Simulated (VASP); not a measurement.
# TiC (Fm-3m) in VASP: further runs

Runs on TiC. Level: PBE+D3(BJ). Tasks: relaxation of cell and atoms, electrostatic potential.

All numbers are computed with VASP 6.6.1; they aren't measurements. Logs are shortened: lines on timing, memory, paths and dates and some standing lists are left out, and cuts for length are marked.

## Step 1: The structure

It takes space group Fm-3m (No. 225, cubic). Conventional cell: a = 4.300 Å, b = 4.300 Å, c = 4.300 Å, α = 90.00°, β = 90.00°, γ = 90.00°. Ti (site symmetry m-3m) is surrounded by 6 C at 2.15 Å. C (site symmetry m-3m) has 6 Ti at 2.15 Å as nearest neighbours.

The cell was built by a generator and needn't be a form met in nature.

## Step 2: Relaxation of cell and atoms, PBE+D3(BJ)

Contents of INCAR:

```
SYSTEM = TiC
ALGO     = Normal         ! electronic algorithm
EDIFF    = 1E-7           ! SCF threshold, eV
EDIFFG   = -0.005         ! ionic threshold
ENCUT    = 600            ! plane-wave cutoff, eV
GGA      = PE             ! functional
IBRION   = 2              ! ionic algorithm
ISIF     = 3              ! what is computed and relaxed
ISMEAR   = 1              ! smearing method
IVDW     = 12             ! dispersion correction
LASPH    = .True.         ! aspherical terms in the spheres
LCHARG   = .False.        ! write CHGCAR
LREAL    = .False.        ! projectors in reciprocal space
LWAVE    = .False.        ! write WAVECAR
NELM     = 120            ! most SCF steps
NSW      = 60             ! ionic steps
PREC     = Accurate       ! precision mode
SIGMA    = 0.1            ! smearing width, eV
```

Contents of KPOINTS:

```
k-points
0
Gamma
  16 16 16
  0 0 0
```

Contents of POSCAR:

```
TiC
1.0
    0.0000000000      2.1500000000      2.1500000000
    2.1500000000      0.0000000000      2.1500000000
    2.1500000000      2.1500000000      0.0000000000
Ti C
1 1
Direct
    0.0000000000      0.0000000000      0.0000000000
    0.5000000000      0.5000000000      0.5000000000
```

Potentials or basis: VASP PAW PBE potentials, release 64 (Ti_sv, C).

Started as:

```bash
cat potpaw_PBE.64/Ti_sv/POTCAR potpaw_PBE.64/C/POTCAR > POTCAR
mpirun -np 1 vasp_std > vasp.out
```

OUTCAR:

```text
SYSTEM = TiC
   EDIFF = 1E-7
   EDIFFG = -0.005
   ENCUT = 600
   GGA = PE
   IBRION = 2
   ISIF = 3
   ISMEAR = 1
   IVDW = 12
   LASPH = .True.
   LREAL = .False.
   NELM = 120
   NSW = 60
   PREC = Accurate
 IVDW          = 12

 ion  position               nearest neighbor table
   1  0.000  0.000  0.000-   2 2.15   2 2.15   2 2.15   2 2.15   2 2.15   2 2.15
   2  0.500  0.500  0.500-   1 2.15   1 2.15   1 2.15   1 2.15   1 2.15   1 2.15

  LATTYP: Found a face centered cubic cell.
 ALAT       =     4.3000000000

  Lattice vectors:

 A1 = (   0.0000000000,   2.1500000000,   2.1500000000)
 A2 = (   2.1500000000,   0.0000000000,   2.1500000000)
 A3 = (   2.1500000000,   2.1500000000,   0.0000000000)

Analysis of symmetry for initial positions (statically):
=====================================================================
 Subroutine PRICEL returns:
 Original cell was already a primitive cell.

 Routine SETGRP: Setting up the symmetry group for a
 face centered cubic supercell.

 Subroutine GETGRP returns: Found 48 space group operations
 (whereof 48 operations were pure point group operations)
 out of a pool of 48 trial point group operations.

The static configuration has the point symmetry O_h .

Analysis of symmetry for dynamics (positions and initial velocities):
=====================================================================
 Subroutine PRICEL returns:
 Original cell was already a primitive cell.

 Routine SETGRP: Setting up the symmetry group for a
 face centered cubic supercell.

 Subroutine GETGRP returns: Found 48 space group operations
 (whereof 48 operations were pure point group operations)
 out of a pool of 48 trial point group operations.

The dynamic configuration has the point symmetry O_h .

 Subroutine INISYM returns: Found 48 space group operations
 (whereof 48 operations are pure point group operations),
 and found     1 'primitive' translations

----------------------------------------------------------------------------------------

                                     Primitive cell

  volume of cell :      19.8767

  direct lattice vectors                    reciprocal lattice vectors
     0.000000000  2.150000000  2.150000000    -0.232558140  0.232558140  0.232558140
     2.150000000  0.000000000  2.150000000     0.232558140 -0.232558140  0.232558140
     2.150000000  2.150000000  0.000000000     0.232558140  0.232558140 -0.232558140

  length of vectors
     3.040559159  3.040559159  3.040559159     0.402802513  0.402802513  0.402802513

  position of ions in fractional coordinates (direct lattice)
     0.000000000  0.000000000  0.000000000
     0.500000000  0.500000000  0.500000000

  ion indices of the primitive-cell ions
   primitive index   ion index
                 1           1
                 2           2

----------------------------------------------------------------------------------------
[... 74 lines left out ...]
   IBRION =      2    ionic relax: 0-MD 1-quasi-New 2-CG
   NFREE  =      1    steps in history (QN), initial steepest desc. (CG)
   ISIF   =      3    stress and relaxation
   ISYM   =      2    0-nonsym 1-usesym 2-fastsym
   POTIM  = 0.5000    time-step for ionic-motion
   TEBEG  =    0.0;   TEEND  =   0.0 temperature during run
   PSTRESS=    0.0 pullay stress
   NELECT =      16.0000    total number of electrons
   NUPDOWN=      -1.0000    fix difference up-down
   EMIN   =  10.00;   EMAX   =-10.00  energy-range for DOS
   EFERMI =   0.00;   METHOD = LEGACY
   ISMEAR =     1;   SIGMA  =   0.10  broadening in eV -4-tet -1-fermi 0-gaus
   EFERMI_NEDOS =   21; number of points for ismear=-14 and -15
   IALGO  =     38    algorithm
   IMIX   =      4    mixing-type and parameters
     AMIX     =   0.40;   BMIX     =  1.00
     AMIX_MAG =   1.60;   BMIX_MAG =  1.00
  volume/ion in A,a.u.               =       9.94        67.07
  Fermi-wavevector in a.u.,A,eV,Ry     =   1.522882  2.877830 31.554234  2.319171
  Thomas-Fermi vector in A             =   2.631401
   LORBIT       =      0    0 simple, 1 ext, 2 COOP (PROOUT), +10 PAW based schemes
   GGA     = PE    functional components
   LHFCALC =     F    Hartree Fock is set to
   AEXX    =    0.0000 exact exchange contribution
   IVDW    =    12    specifies the selected vdW correction
   LEPSILON=     F    determine dielectric tensor
   LRPA    =     F    only Hartree local field effects (RPA)
 conjugate gradient relaxation of ions
 non-spin polarized calculation
 Methfessel and Paxton  Order N= 1 SIGMA  =   0.10
  energy-cutoff  :      600.00
  volume of cell :       19.88
 maximum number of plane-waves:       684
   NGX = 13   NGY = 13   NGZ = 13

--------------------------------------- Ionic step        1  -------------------------------------------

 number of electron      16.0000003 magnetization

 Free energy of the ion-electron system (eV)
  ---------------------------------------------------
  ext. energy  EPLUGINS =         0.00000000
  ---------------------------------------------------
  free energy    TOTEN  =       -18.69975447 eV

  energy without entropy =      -18.69924699  energy(sigma->0) =      -18.69958531

------------------------ aborting loop because EDIFF is reached ----------------------------------------

 Edisp (eV)   -0.91129

 E8    (eV) :    -0.3915
[... 71 lines left out ...]
--------------------------------------- Ionic step        3  -------------------------------------------

 number of electron      16.0000003 magnetization

 Free energy of the ion-electron system (eV)
  ---------------------------------------------------
  ext. energy  EPLUGINS =         0.00000000
  ---------------------------------------------------
  free energy    TOTEN  =       -18.69469514 eV

  energy without entropy =      -18.69419144  energy(sigma->0) =      -18.69452724

 E-fermi :   9.7326     XC(G=0): -12.8423

 val. band max:        9.7320354332   @ k =   0.1250   0.1250   0.0000
 cond. band min:       9.7404236131   @ k =   0.1250   0.0625   0.0000
 fundamental gap:      0.0083881798
 Fermi energy:         9.7326107143

 k-point     1 :       0.0000    0.0000    0.0000
  band No.  band energies     occupation
      1     -46.7657      2.00000
      2     -22.7750      2.00000
      3     -22.7750      2.00000
      4     -22.7750      2.00000
      5      -2.7849      2.00000
      6      10.4458     -0.00000
      7      10.4458     -0.00000
      8      10.4458     -0.00000
      9      11.4542     -0.00000
     10      11.4542     -0.00000
     11      11.4542     -0.00000
     12      11.5151     -0.00000
[... 331 lines left out ...]
 k-point    24 :      -0.0625    0.0625    0.0000
  band No.  band energies     occupation
      1     -46.7576      2.00000
      2     -22.8268      2.00000
      3     -22.7893      2.00000
      4     -22.7762      2.00000
      5      -2.5437      2.00000
      6       9.5148      2.00864
      7       9.7038      1.46604
      8       9.7048      1.45142
      9      10.5609     -0.00000
     10      11.1624     -0.00000
     11      12.0641      0.00000
     12      12.6567      0.00000

 [... further k-points ...]

------------------------ aborting loop because EDIFF is reached ----------------------------------------

 Edisp (eV)   -0.91692

 E8    (eV) :    -0.3939
[... 25 lines left out ...]
  FREE ENERGIE OF THE ION-ELECTRON SYSTEM (eV)
  ---------------------------------------------------
  free  energy   TOTEN  =       -19.6116145541 eV

  energy  without entropy=      -19.6111108486  energy(sigma->0) =      -19.61144665

 reached required accuracy - stopping structural energy minimisation
```

OSZICAR:

```text
N       E                     dE             d eps       ncg     rms          rms(c)
DAV:   1     0.128480793319E+03    0.12848E+03   -0.92976E+03  3480   0.178E+03
DAV:   2    -0.132710520335E+02   -0.14175E+03   -0.13508E+03  3612   0.406E+02
[... 32 lines left out ...]
DAV:   5    -0.186946399147E+02   -0.21093E-03   -0.31421E-04  4244   0.174E-01    0.205E-02
DAV:   6    -0.186946836890E+02   -0.43774E-04   -0.13441E-04  4816   0.641E-02    0.193E-02
DAV:   7    -0.186946953341E+02   -0.11645E-04   -0.26844E-05  4028   0.544E-02    0.128E-02
DAV:   8    -0.186946950118E+02    0.32226E-06   -0.61668E-06  3720   0.313E-02    0.161E-03
DAV:   9    -0.186946951611E+02   -0.14922E-06   -0.54802E-07  4420   0.565E-03    0.915E-04
DAV:  10    -0.186946951412E+02    0.19817E-07   -0.46393E-08  2088   0.152E-03
   3 F= -.19611615E+02 E0= -.19611447E+02  d E =-.569072E-03
```

CONTCAR:

```text
TiC
   1.00000000000000
     0.0000000000000000    2.1457580113088355    2.1457580113088355
     2.1457580113088355   -0.0000000000000000    2.1457580113088355
     2.1457580113088355    2.1457580113088355    0.0000000000000000
  Ti              C
     1     1
Direct
     0.0000000000000000    0.0000000000000000    0.0000000000000000
     0.5000000000000000    0.5000000000000000    0.5000000000000000

  0.00000000E+00  0.00000000E+00  0.00000000E+00
  0.00000000E+00  0.00000000E+00  0.00000000E+00
```

Wall time 28 s (1 thread of Intel Xeon 6975P-C (Granite Rapids), shared host); peak memory 0.18 GiB.

What came out:

```
Free energy                            : -19.6116 eV
Relaxed volume                         : 9.88 Å³/atom
Relaxed cell                           : a = 3.035 Å, b = 3.035 Å, c = 3.035 Å, α = 60.00°, β = 60.00°, γ = 60.00°
Space group after relaxing (to 0.05 Å) : Fm-3m (No. 225)
Energy gained by relaxing              : 0.3 meV/atom
Ionic steps                            : 3
Pressure after relaxing                : 0.0 GPa
Band gap on the k mesh                 : none (metal or under the smearing width)
Dispersion energy per atom             : -0.458 eV
```

Step by step:
```
step  energy change (eV)  largest force (eV/Å)  pressure (GPa)  volume (Å³)
   1              0.0000                0.0000           -1.55        19.88
   2              0.0005                0.0000            2.14        19.60
   3             -0.0006                0.0000            0.01        19.76
```

Final structure:
```yaml
crystal:
  lattice:
    - [0.00000, 2.14576, 2.14576]
    - [2.14576, 0.00000, 2.14576]
    - [2.14576, 2.14576, 0.00000]
  atoms:
    - { symbol: Ti, position: [0.00000, 0.00000, 0.00000] }
    - { symbol: C, position: [0.50000, 0.50000, 0.50000] }
```

Levels at points of the mesh, in eV from the Fermi level:
| k point | band 5 | band 6 | band 7 | band 8 | band 9 | band 10 | band 11 | band 12 |
| --- | --- | --- | --- | --- | --- | --- | --- | --- |
| (0.00, 0.00, 0.00) | -12.52 | 0.71 | 0.71 | 0.71 | 1.72 | 1.72 | 1.72 | 1.78 |
| (0.50, 0.00, 0.00) | -8.91 | -5.96 | -2.97 | -2.97 | 3.04 | 3.04 | 4.27 | 8.38 |
| (0.50, 0.50, 0.00) | -10.22 | -3.44 | -1.69 | 0.00 | 0.00 | 2.82 | 3.66 | 3.66 |

Caveat: pairwise dispersion overbinds metals, which lowers pressure and volume.

## Step 3: Electrostatic potential, PBE+D3(BJ)

This run uses another cell than the first one, of 9.88 Å³/atom, 0.994 times its volume.

Contents of INCAR:

```
ALGO = Normal ; EDIFF = 1E-7
ENCUT = 520 ; GGA = PE
ISIF = 2 ; ISMEAR = 1
IVDW = 12 ; LASPH = True
LCHARG = True ; LREAL = False
LVHAR = True ; LWAVE = False
NELM = 100 ; PREC = Accurate
SIGMA = 0.1
```

Contents of KPOINTS:

```
k-points
0
Gamma
  16 16 16
```

Contents of POSCAR:

```
TiC                                     
1.0
    0.0000000000      2.1457580113      2.1457580113
    2.1457580113     -0.0000000000      2.1457580113
    2.1457580113      2.1457580113      0.0000000000
  Ti              C             
     1     1
Direct
     0.0000000000000000    0.0000000000000000    0.0000000000000000
     0.5000000000000000    0.5000000000000000    0.5000000000000000
```

Potentials or basis: VASP PAW PBE potentials, release 64 (Ti_sv, C).

Started as:

```bash
cat potpaw_PBE.64/Ti_sv/POTCAR potpaw_PBE.64/C/POTCAR > POTCAR
mpirun -np 1 vasp_std > vasp.out
```

Run time: 12 s. Hardware: 1 thread of Intel Xeon 6975P-C (Granite Rapids), shared host; peak memory 0.18 GiB.

The run converged. Its results:

```yaml
Free_energy: -19.6109 eV
Pressure: 0.1 GPa
Band_gap_on_the_k_mesh: none (metal or under the smearing width)
Dispersion_energy_per_atom: -0.458 eV
```

Levels at points of the mesh, in eV from the Fermi level:
```
           k point  band 6  band 7  band 8  band 9  band 10  band 11
(0.00, 0.00, 0.00)    0.71    0.71    0.71    1.72     1.72     1.72
(0.50, 0.00, 0.00)   -5.96   -2.97   -2.97    3.04     3.04     4.27
(0.50, 0.50, 0.00)   -3.44   -1.69    0.00    0.00     2.82     3.66
```

Caveat: pairwise dispersion overbinds metals, which lowers pressure and volume.
